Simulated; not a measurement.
Rb2S built on the antifluorite prototype (r2SCAN geometry), in the program:

```cif
data_structure
_symmetry_space_group_name_H-M 'P 1'
_symmetry_Int_Tables_number 1
_cell_length_a 5.4935
_cell_length_b 5.4935
_cell_length_c 5.4935
_cell_angle_alpha 60.000
_cell_angle_beta 60.000
_cell_angle_gamma 60.000
_cell_volume 117.23
loop_
_atom_site_label
_atom_site_type_symbol
_atom_site_fract_x
_atom_site_fract_y
_atom_site_fract_z
_atom_site_occupancy
S1 S 0.00000 0.00000 0.00000 1
Rb1 Rb 0.25000 0.25000 0.25000 1
Rb2 Rb 0.75000 0.75000 0.75000 1
```

G0W0@PBE with 440 empty bands, a screening cutoff of 140 eV and a 4×4×4 mesh (PAW, contour deformation) gives 3.421 eV over the mesh points, from a PBE gap of 2.015 eV; it sums over 452 bands with 459 plane waves in the screening and a wave cutoff of 420 eV. The G0W0 figures hold for the stated bands, cutoff and mesh and aren't extrapolated. Calculated for a static, non-magnetic cell.

**Question.** Estimate the gap with starting point LDA.

**Answer.** 3.333 eV (-0.088 eV), from a Kohn-Sham gap of 1.721 eV.

**Question.** Estimate the gap with frequency model Godby-Needs pole.

**Answer.** 3.449 eV (+0.028 eV), from a Kohn-Sham gap of 2.015 eV.

**Question.** Another run gave a Kohn-Sham gap of 2.015 eV and a G0W0 gap of 3.480 eV, summing over 822 bands with 869 plane waves in the screening and a wave cutoff of 420 eV. What was changed?

**Answer.** Empty bands 810, screening cutoff 210 eV. The counts of bands and plane waves show it.

Time and hardware: 4 timed runs behind this (inputs of 3 atoms) took 2.6 to 15 min of wall time each, on 2 threads of Arm Neoverse V2. Launch command: `dft run input.yaml --threads 2 --pin off --max-ram 3686MiB --backend cpu --events-out ev --progress --plain --runs-dir out`. The hosts were shared, so the times are rough. The program was a development build.
